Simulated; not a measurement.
## ThAs2 (UAs2-type structure)

**The experiment.** The Crystallography Open Database holds a cell as deposited of tetragonal ThAs2 (space group P4/nmm), temperature not stated (1985): a, c = 4.086, 8.575 Å, 23.86 Å³/atom.

Computed with an electronic-structure code (plane waves, PAW, 420 eV cutoff): PBE, scalar-relativistic, no spin polarisation, Γ-centred 8×8×4 mesh, 0.05 eV Gaussian smearing; PAW files: the program's generated set soft_2.

```xyz
6
Lattice="4.1277 0.0000 0.0000 0.0000 4.1277 0.0000 0.0000 0.0000 8.5272" Properties=species:S:1:pos:R:3 pbc="T T T"
Th    2.0639    0.0000    2.3951
Th    0.0000    2.0639    6.1321
As    2.0639    0.0000    5.4524
As    0.0000    2.0639    3.0748
As    0.0000    0.0000    0.0000
As    2.0639    2.0639    0.0000
```

The start was a prototype's sites filled with these elements; the Crystallography Open Database holds the compound in this structure.

The cell above was scaled in volume, and shape and atoms were relaxed at each volume within its symmetry. Energies are counted from the cell above.

The cell is relaxed to zero pressure at this level.

| V (Å³/atom) | ΔE (meV/atom) | P (GPa) |
| --- | --- | --- |
| 22.88 | ? | ? |
| 23.25 | 11.6 | 4.0 |
| 23.73 | 2.8 | 1.9 |
| 24.21 | 0.0 | 0.0 |
| 24.70 | 2.7 | -1.7 |
| 25.18 | 10.2 | -3.2 |
| 25.91 | 29.6 | -5.3 |
| 26.64 | 57.4 | -7.0 |

Q: Fill in the withheld row.

A: ΔE (meV/atom): 22.5, P (GPa): 5.7.

Q: What do the points give for the equilibrium volume, the bulk modulus and its pressure derivative (third-order Birch–Murnaghan)?

A: V0 = 24.21 Å³/atom, B0 = 90 GPa, B0′ = 4.3.

B0·V0 = 89.7 GPa × 24.21 Å³ = 13.55 eV/atom sets the scale: near the minimum ΔE ≈ ½ B0 V0 x², with x = V/V0 − 1, and a pressure of 0.9 GPa squeezes the volume by about 1 %. At the ends of the curve: x = −5.5 % predicts 20.4 meV/atom and the run gives 22.5; x = +10.0 % predicts 68.0 meV/atom and the run gives 57.4. Compression costs more and expansion less than the parabola says, since the crystal stiffens as it shrinks; B0′ measures that.

**Against experiment.** PBE gives 4.128, 8.527 Å and 24.21 Å³/atom, +1.5 % in volume (+0.5 % in length) from the database's cell. The axes miss by +1.0 %, −0.6 %, so errors cancel in the volume. PBE usually overestimates volumes by a few per cent.

No spin–orbit coupling, a notable omission for heavy elements. The run is a metal.

Wall-clock times with 6 atoms in the input, where recorded: PBE fixed-volume relaxation (7 runs), 17 to 19 s each; PBE single point, 26 s. They ran on 4 threads of Intel Xeon Platinum 8488C (Sapphire Rapids). Launch command: `dft run input.yaml --threads 4 --pin off --max-ram 8192MiB --backend cpu --events-out ev --progress --plain --runs-dir out`. This isn't a like-for-like benchmark. The hosts were shared, so the times are rough. The program was a development build.
